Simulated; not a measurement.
# LaS (WC type): a single-point run

Wanted: a converged single-point run for LaS (WC type), and a check of what comes out. The structure is shown as the input types it.

Computed with an electronic-structure code (DFT r2SCAN, scalar-relativistic, plane waves, PAW, unless a step's input says otherwise).

1 further run of the same task is left out (set aside as unsound or not needed). Runs told in other sessions of the task aren't counted.

## 1. Starting point

The structure is hexagonal, space group P-6m2 (No. 187). The conventional cell has a = 3.979 Å, b = 3.979 Å, c = 3.792 Å, α = 90.00°, β = 90.00°, γ = 120.00°. La (site symmetry -6m2) has 6 S at 2.98 Å in its first shell of neighbours. S (site symmetry -6m2) is surrounded by 6 La at 2.98 Å.

Structure file:

```
CELL_PARAMETERS angstrom
3.97896 0.00000 0.00000
-1.98948 3.44588 0.00000
0.00000 0.00000 3.79188
ATOMIC_POSITIONS crystal
La 0.00000 0.00000 0.00000
S 0.66667 0.33333 0.50000
```

## 2. Running it

The input, input.yaml:

```yaml
crystal:
  lattice:
    - [3.978959845103, 2.886744567792e-11, 0.0]
    - [-1.989479922577, 3.445880306483, 0.0]
    - [0.0, 0.0, 3.7918766946]
  atoms:
    - { symbol: La, position: [-3.700743415525e-17, 0.0, 0.0] }
    - { symbol: S, position: [0.6666666666667, 0.3333333333333, 0.5] }
basis:
  ecutwfc: 500
  ecutrho_ratio: 4
kpoints:
  mp_grid: { grid: [10, 10, 10] }
hamiltonian:
  xc: r2scan
scf:
  occupations: { method: fermi_dirac, width: 2.0 }
  max_iter: 50
output:
  forces: true
  stress: true
```

The run is started by

```
> dft run input.yaml --threads 2 --pin off --max-ram 2662MiB --backend cpu --events-out ev --progress --plain --runs-dir out
```

What happens when this is run?

The run converged and reported no error. It gives a pressure of 17 GPa, which is large; a structure far from rest gives such values too, whatever the setting.

In the input, scf.occupations.method is fermi_dirac; scf.occupations.width is 2.0. The width is far wider than usual, so occupations near the Fermi level are blurred and the entropy term grows. A Fermi-Dirac width of 2 eV is an electron temperature of 23200 K.

The test: set scf.occupations.method to gaussian and scf.occupations.width to 0.05.

Run times: of two timed runs behind this (inputs of 2 atoms), the shorter needed 15 s of wall time and the longer 35 s, on 2 threads of Arm Neoverse V2. Among them: r2SCAN single point, 35 s. The hosts were shared, and the program was a development build.
